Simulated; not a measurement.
The elements of this relaxed trial crystal are hidden behind letters.

```
lattice vectors (Å)
   3.4726    0.0000    0.0000
   0.0000    5.5678    0.0000
   0.0000    0.0000   15.0528
fractional positions
X 0.5000 0.5000 0.5000
Z 0.5000 0.0000 0.1062
Z 0.5000 0.0000 0.8938
Z 0.5000 0.5000 0.2265
Z 0.5000 0.5000 0.7735
Q 0.0000 0.5000 0.0000
Q 0.0000 0.0000 0.3125
Q 0.0000 0.0000 0.6875
```

Theory: DFT PBE, scalar-relativistic, plane waves, PAW. The final run on the 8-atom cell used 420 eV, a Γ-centred 10×6×2 mesh, 0.10 eV smearing and no spin polarisation.

- Space group: Pmmm (No. 47)
- Conventional cell: a = 3.473 Å, b = 5.568 Å, c = 15.053 Å
- Volume per atom: 36.38 Å³
- Density: 1.70 g/cm³
- Formation energy: +0.16 eV/atom
- Gap on the 10×6×2 mesh of the 8-atom cell: 0 eV (a metal)

Energies are uncorrected and count from the elements' standard states at the same level.

Question: X is an s-block element of period 6, Z is an s-block element of period 3 and Q is an s-block element of period 3. Which elements are they?

Answer: X = Cs, Z = Na, Q = Mg, so the formula is CsNa4Mg3. Density times volume gives a mean mass of 1.70 × 36.38/1.6605 = 37.2 u per atom, and this set has 37.2 u. Among the elements that the hints allow, only these give it. Cs is surrounded by 2 Cs at 3.47 Å, 2 Na at 4.12 Å and 8 Mg at 4.33 Å; Na on its first site has 5 Na at 3.20–3.47 Å and 6 Mg at 3.56–3.65 Å; Mg on a site of symmetry mmm is surrounded by 2 Mg at 3.47 Å and 12 Na at 3.65–3.83 Å; 2 more sites not described.

A structure relaxed within its symmetry needn't be a true minimum. Another cell of the same search, in P-1, lies 58 meV/atom lower, so this cell isn't the stable form at this level.

Cost: 4 of the runs behind this (PBE cell relaxation; inputs of 8 atoms) needed 1.7 to 6.6 min of wall time each, on one thread of Intel Xeon 6975P-C (Granite Rapids). Launch command: `dft run input.yaml --threads 1 --pin off --max-ram 2560MiB --backend cpu --events-out ev --progress --plain --runs-dir out`. The hosts were shared, and the program was a development build.
